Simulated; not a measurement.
Below is a relaxed structure of Ta2Ru3. The cell was found from a structure generator's guess, not taken from experiment.

These are results of an electronic-structure code, DFT PBE, scalar-relativistic, plane waves, PAW, not measurements. Cutoff 420 eV, Γ-centred mesh, Gaussian smearing, no spin polarisation.

```yaml
crystal:
  lattice:
    - [-1.39307, 1.39307, 10.09853]
    - [1.39307, -1.39307, 10.09853]
    - [1.39307, 1.39307, -10.09853]
  atoms:
    - { symbol: Ta, position: [0.80820, 0.80820, 0.00000] }
    - { symbol: Ta, position: [0.19180, 0.19180, 0.00000] }
    - { symbol: Ru, position: [0.58855, 0.58855, 0.00000] }
    - { symbol: Ru, position: [0.00000, 0.00000, 0.00000] }
    - { symbol: Ru, position: [0.41145, 0.41145, 0.00000] }
```

Formation energies are uncorrected and refer to the elements' standard structures at the same level.

(1) Find its symmetry and describe it.

(2) How far does it lie from the elements in energy?

(3) Is it a metal?

Results:

(1) I4/mmm (No. 139), with Ta and Ru ordered on fcc sites. Conventional cell: a = 2.786 Å, c = 20.197 Å. Ta has 4 Ta at 2.79 Å, 4 Ru at 2.87 Å and 4 Ta at 3.07 Å; around Ru on a site of symmetry 4mm lie 8 Ru at 2.66–2.79 Å and 4 Ta at 2.87 Å; Ru on a site of symmetry 4/mmm has 12 Ru at 2.66–2.79 Å.

(2) +0.06 eV/atom. A positive value: parting into the elements would lower its energy.

(3) Yes, bands cross the Fermi level on the 18×18×18 mesh.

The last run used an 18×18×18 mesh for its 5-atom cell and Gaussian smearing of 0.10 eV. Spin–orbit coupling, which can matter for Ta, is left out. A structure relaxed within its symmetry needn't be a true minimum.

Wall time of the runs with 5 atoms in the input, where recorded: PBE single point (2 runs), 1.7 to 6 s each; PBE cell relaxation (2 runs), 11 to 68 s each. They ran on 4 threads of Intel Xeon 6975P-C (Granite Rapids). Launch command: `dft run input.yaml --threads 4 --pin off --max-ram 8192MiB --backend cpu --events-out ev --progress --plain --runs-dir out`. Each time covers all that its run computed. The hosts were shared with other jobs. The program was a development build.
